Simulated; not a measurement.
## Rh, dhcp: geometry optimisation

Level of theory: DFT, RPBE, plane waves (420 eV) with PAW, scalar-relativistic. (PAW data from PBE, frozen cores regenerated.)

k-point mesh 13×13×4, Fermi-Dirac smearing 0.1 eV, no spin polarisation. Cell and atoms relax.

Starting structure:

```
Rh
1.0
     2.68919    0.00000    0.00000
    -1.34460    2.32891    0.00000
     0.00000    0.00000    8.78291
Rh
4
Direct
  0.00000 0.00000 0.00000
  0.00000 0.00000 0.50000
  0.33333 0.66667 0.25000
  0.66667 0.33333 0.75000
```

Q: The pressure at the start is 11.3 GPa. By how much does the volume change?

A: From 13.75 to 14.36 Å³ per atom, 4.4 %. The final cell has a = 2.730 Å, c = 8.901 Å (c/a = 3.261).

Q: How much energy does the relaxation gain?

A: 20.5 meV per atom.

The RPBE relaxation behind this (4 atoms in its input) took 15 s of wall time on 2 threads of Arm Neoverse V2. The host was shared, and the program was a development build.
